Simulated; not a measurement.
Below is a relaxed structure of Cd5HgSe6. The cell was found from a structure generator's guess, not taken from experiment.

Level of theory: DFT PBE, scalar-relativistic, plane waves, PAW. Cutoff 420 eV, Γ-centred mesh, Gaussian smearing, no spin polarisation.

```
Cd Hg Se
1.0
     4.39074    0.00000    0.00000
    -2.19537    3.80250    0.00000
     0.00000    0.00000   21.50052
Cd Hg Se
5 1 6
Cartesian
  0.0000 2.5350 0.0203
  0.0000 2.5350 14.3763
  2.1954 1.2675 3.5901
  2.1954 1.2675 10.8012
  2.1954 1.2675 17.9484
  0.0000 2.5350 7.2105
  0.0000 2.5350 2.7099
  0.0000 2.5350 9.9215
  0.0000 2.5350 17.0657
  2.1954 1.2675 6.2837
  2.1954 1.2675 13.4927
  2.1954 1.2675 20.6378
```

The zero of energy is the elements' standard structures at the same level; no fitted shifts are applied. The references include crystalline Hg.

Q: What space group does it have?

A: P3m1 (No. 156), with Cd and Hg ordered on wurtzite sites. Conventional cell: a = 4.391 Å, c = 21.501 Å. Cd on its first site has 4 Se at 2.68–2.69 Å; Cd on its second site is surrounded by 4 Se at 2.68–2.69 Å; Hg is surrounded by 4 Se at 2.70–2.71 Å; Se on its first site has 4 Cd at 2.68–2.69 Å; 8 more sites not described.

Q: What is its formation energy per atom?

A: −0.561 eV/atom. Whether it is stable depends on the other phases of the system, which aren't compared here.

Q: Is it a metal?

A: No, the gap on the 12×12×2 mesh is 0.14 eV.

The last run used a 12×12×2 mesh (in the run's order of axes) for its 12-atom cell and Gaussian smearing of 0.01 eV. Spin–orbit coupling, which can matter for Hg, is left out. Kohn–Sham gaps at this level usually fall short of measured ones. The missing spin–orbit coupling can work the other way here. The reference form of Se is held partly by dispersion forces, which this level lacks. Small gaps are read on the mesh alone, and bands can cross between its points. A later test with randomly moved atoms came back to the same energy, though modes that don't fit the test's cell weren't probed.

Wall time of the runs with 12 atoms in the input, where recorded: PBE single point, 8.1 s; PBE cell relaxation, 2.6 min. They ran on 4 threads of Arm Neoverse V1. Launch command: `dft run input.yaml --threads 4 --pin off --max-ram 8192MiB --backend cpu --events-out ev --progress --plain --runs-dir out`. Each time covers all that its run computed. The hosts were shared, so the times are rough. The program was a development build.
